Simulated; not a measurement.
Crystal: TePd.

```
Pd Te
1.0
     4.03477    0.00000    0.00000
    -2.01739    3.49422    0.00000
     0.00000    0.00000    3.93774
Pd Te
1 1
Cartesian
  0.0000 0.0000 0.0000
  2.0174 1.1647 1.9689
```

Measurements of this composition are mostly on another form, of space group No. 194.

Base run:

| Item | Value |
| --- | --- |
| Program | unnamed code |
| Functional | r2SCAN |
| Potentials or basis | built-in PAW |
| Cutoff | 500 eV (not typed: the program's choice for these potentials) |
| k mesh | 8 × 8 × 7 |
| Occupations | fermi-dirac, width 0.05 eV |
| Spin | no spin polarisation |
| Hubbard terms | Pd d U = 1 eV |

Its results: band gap on the k mesh none (metal or under the smearing width); pressure -12.2 GPa.

Q: The run is repeated on the same cell with these changes: hubbard terms from Pd d U = 1 eV to Pd d U = 6 eV. What comes out?

A: Band gap on the k mesh none (metal or under the smearing width); pressure -11.8 GPa.

Caveats: spin-orbit coupling is left out, which moves the levels of the heavy elements; U without spin polarisation on a metal has little footing; the PAW data sets come from PBE, with cores solved anew for the run's functional, which leaves a small shift of forces and pressure; the U is typed as a test and isn't derived for this compound.

Timing: of two timed runs behind this (r2SCAN+U band structure; inputs of 2 atoms), the shorter took 12 s of wall time and the longer 13 s, on 2 threads of Arm Neoverse V2. Launch command: `dft run input.yaml --threads 2 --pin off --max-ram 5632MiB --backend cpu --events-out ev --progress --plain --runs-dir out`. The hosts were shared with other jobs. The program was a development build.
